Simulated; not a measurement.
Method: DFT PBE, scalar-relativistic, plane waves, PAW. Settings: cutoff 420 eV, Γ-centred meshes spaced at most about 0.3 Å⁻¹ (2π included), Gaussian smearing. No spin polarisation.

Each guess is relaxed in cell and atoms at zero pressure, on a coarse mesh first where it starts far from rest and then on a converged one. The steps can't lower the symmetry of the start, but it can rise. Energies are static (0 K, no zero-point motion).

Two unrelaxed guesses for Sn₃Se₂S:

A.

```xyz
12
Lattice="2.1420 -5.9282 0.0000 2.1420 5.9282 0.0000 0.0000 0.0000 12.9418" Properties=species:S:1:pos:R:3 pbc="T T T"
Sn    2.1420    1.4228    5.3925
Sn    2.1420    1.4228    9.7063
Sn    2.1420    1.4228    1.0784
Sn    2.1420   -1.4228    7.5493
Sn    2.1420   -1.4228   11.8634
Sn    2.1420   -1.4228    3.2354
Se    2.1420    4.1379    5.3925
Se    2.1420    4.1379    1.0784
Se    2.1420   -4.1379    7.5493
Se    2.1420   -4.1379   11.8634
S     2.1420    4.1379    9.7063
S     2.1420   -4.1379    3.2354
```

B.

```xyz
6
Lattice="4.2629 0.0000 0.0000 -2.1315 3.6918 0.0000 0.0000 0.0000 10.4420" Properties=species:S:1:pos:R:3 pbc="T T T"
Sn    0.0000    0.0000    0.0000
Sn    0.0000    2.4612    6.9614
Sn    2.1315    1.2306    3.4806
Se    2.1315    1.2306    8.7016
Se    0.0000    2.4612    1.7404
S     0.0000    0.0000    5.2210
```

Task: Which guess leads to the lower structure, and by how much?

Result: A ends lower, by 5 meV/atom. A: Cmcm at 27.4 Å³/atom → Cmcm at 26.9 Å³/atom; B: P-3m1 at 27.4 Å³/atom → P-3m1 at 26.9 Å³/atom. Counting S or Se atoms around Sn (for each partner element, those within 1.25 times its shortest distance or 1.15 times the sum of covalent radii, where it is the nearest in units of that sum or under 1.3), the end of A has Sn 5 and the end of B has Sn 6. End of A. Conventional cell: a = 4.233 Å, b = 11.983 Å, c = 12.728 Å. Sn on a site of symmetry m is surrounded by 1 Se at 2.74 Å, 2 S at 2.95 Å and 2 Se at 3.04 Å; Se is surrounded by 1 Sn at 2.74 Å and 4 Sn at 3.03–3.04 Å; S has 1 Sn at 2.60 Å and 4 Sn at 2.95 Å; 1 more site not described. End of B. Conventional cell: a = 4.238 Å, c = 10.372 Å. Sn on a site of symmetry -3m has 6 Se at 3.02 Å; around Se lie 6 Sn at 3.02 Å; around S lie 6 Sn at 2.94 Å; 1 more site not described.

Ends held by symmetry can be saddle points. Weakly bound directions are ill-defined at this level, which has no dispersion term (Cmcm), and this can change margins and order among such cells.
